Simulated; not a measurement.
Method: DFT PBE, scalar-relativistic, plane waves, PAW. All cells share a 420 eV cutoff and Γ-centred k meshes spaced at most about 0.3 Å⁻¹ (about 0.25 or finer for metals, 2π included). No spin polarisation in the final relaxations.

Each of these unrelaxed guesses is relaxed in cell and atoms within its symmetry. A guess keeps its type if space group and coordination stay and the shape of the cell changes little (axis ratios within about 15 %, angles within 6°); the volume may change.

1. Lu3N2

```
CELL_PARAMETERS angstrom
4.78102 0.00000 0.00000
-2.39051 4.14048 0.00000
0.00000 0.00000 4.76390
ATOMIC_POSITIONS crystal
Lu 0.34072 0.00000 0.00000
Lu 0.00000 0.34072 0.00000
Lu 0.65928 0.65928 0.00000
N 0.00000 0.00000 0.00000
N 0.00000 0.00000 0.50000
```

2. La2SnO

```
CELL_PARAMETERS angstrom
3.55077 0.00000 0.00000
-1.77538 3.07506 0.00000
0.00000 0.00000 16.19731
ATOMIC_POSITIONS crystal
La 0.66667 0.33333 0.42009
La 0.33333 0.66667 0.57991
La 0.33333 0.66667 0.92009
La 0.66667 0.33333 0.07991
Sn 0.66667 0.33333 0.75000
Sn 0.33333 0.66667 0.25000
O 0.00000 0.00000 0.00000
O 0.00000 0.00000 0.50000
```

3. La2SnO

```
CELL_PARAMETERS angstrom
4.46965 0.00000 0.00000
0.00000 4.46965 0.00000
0.00000 0.00000 8.86477
ATOMIC_POSITIONS crystal
La 0.00000 0.50000 0.82420
La 0.50000 0.00000 0.17580
La 0.00000 0.00000 0.50000
La 0.50000 0.50000 0.50000
Sn 0.50000 0.00000 0.41339
Sn 0.00000 0.50000 0.58661
O 0.00000 0.50000 0.16175
O 0.50000 0.00000 0.83825
```

4. IrRh2

```
CELL_PARAMETERS angstrom
2.70587 0.00000 0.00000
-1.35294 2.34335 0.00000
0.00000 0.00000 13.04056
ATOMIC_POSITIONS crystal
Ir 0.33333 0.66667 0.75000
Ir 0.66667 0.33333 0.25000
Rh 0.33333 0.66667 0.08333
Rh 0.33333 0.66667 0.41667
Rh 0.66667 0.33333 0.91667
Rh 0.66667 0.33333 0.58333
```

5. Si5Ge

```
CELL_PARAMETERS angstrom
4.93831 0.00000 0.00000
-2.46915 4.27670 0.00000
0.00000 0.00000 4.51070
ATOMIC_POSITIONS crystal
Si 0.33333 0.33333 0.00000
Si 0.00000 0.66667 0.00000
Si 0.66667 0.00000 0.00000
Si 0.66667 0.33333 0.50000
Si 0.33333 0.66667 0.50000
Ge 0.00000 0.00000 0.50000
```

Q: Which keep their type?

A: Guesses 2, 4 and 5 keep their type.

```tsv
guess	kept	start group	end group	V start (Å³/atom)	V end	b/a and c/a, end over start	nearest neighbours start	nearest neighbours end
1	no	P-62m	P-62m	18.9	23.7	1.00, 0.57	Lu 1, N 2/3	Lu 1, N 2
2	yes	P6_3/mmc	P6_3/mmc	22.1	24.9	1.00, 0.92	La 3, O 6, Sn 12	La 3, O 6, Sn 12
3	no	P4/nmm	P4/nmm	22.1	29.4	1.00, 1.89	La 1/4, O 5, Sn 5	La 1/4, O 1, Sn 5
4	yes	P6_3/mmc	P6_3/mmc	13.8	14.2	1.00, 1.00	Ir 12, Rh 12	Ir 12, Rh 12
5	yes	P-62m	P-62m	15.9	15.4	1.00, 0.99	Ge 12, Si 12	Ge 12, Si 12
```

Neighbours count within 15 % of an atom's shortest distance; end groups are read at 0.02 Å (0.05 Å in metals).

Spin–orbit coupling, which can matter for Ir, is left out. In Lu3N2 P-62m an odd number of electrons in the primitive cell allows no gap without spin; a larger cell or a magnetic state could open one. A magnetic state wasn't ruled out in cells without spin, among them Lu3N2 P-62m. Cells relaxed within their symmetry can be saddle points.

In counts of neighbours, a slash parts the counts of unlike sites.

Timing: 5 of the runs behind this (PBE cell relaxation; inputs of 5 to 8 atoms) took 3.1 to 9.8 min of wall time each (median 5.9 min), on one thread of various AMD EPYC, Arm Neoverse and Intel Xeon processors. Launch command: `dft run input.yaml --threads 1 --pin off --max-ram 2560MiB --backend cpu --events-out ev --progress --plain --runs-dir out`. The hosts were shared, so the times are rough. The program was a development build.
